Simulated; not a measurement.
Input and command of a plane-wave DFT calculation:

```yaml
crystal:
  lattice:
    - [5.8139879661, 0.0, 0.0]
    - [0.0, 5.8139879661, 0.0]
    - [0.0, 0.0, 5.8139879661]
  atoms:
    - { symbol: Tl, position: [0.0, 0.5, 0.25] }
    - { symbol: Tl, position: [0.0, 0.5, 0.75] }
    - { symbol: Tl, position: [0.25, 0.0, 0.5] }
    - { symbol: Tl, position: [0.75, 0.0, 0.5] }
    - { symbol: Tl, position: [0.5, 0.75, 0.0] }
    - { symbol: Tl, position: [0.5, 0.25, 0.0] }
    - { symbol: O, position: [0.0, 0.0, 0.0] }
    - { symbol: O, position: [0.5, 0.5, 0.5] }
basis:
  ecutwfc: 420
kpoints:
  mp_grid: { grid: [8, 8, 8] }
hamiltonian:
  xc: pbe
scf:
  occupations: { method: gaussian, width: 0.1 }
output:
  forces: true
  stress: true
  eigenvalues: true
relax:
  adjacent_minimum: "off"
  f_tol: 0.01
  max_steps: 80
  cell: { stress_tol: 0.05 }
```

```bash
dft run input.yaml --threads 1 --pin off --max-ram 2560MiB --backend cpu --events-out ev --progress --plain --runs-dir out
```

Processor: Arm Neoverse V1, 1 thread, on a host shared with other jobs.

Estimate time, memory and problem size.

About 100 s on 1 thread of Arm Neoverse V1, with other jobs on the host, peak memory 0.57 GiB. It solves 54 bands at 35 k points (the mesh reduced by the symmetry that the task leaves, which can be less than the crystal's) with about 3911 plane waves (on the last cell), in 25 SCF iterations over 4 ionic steps.
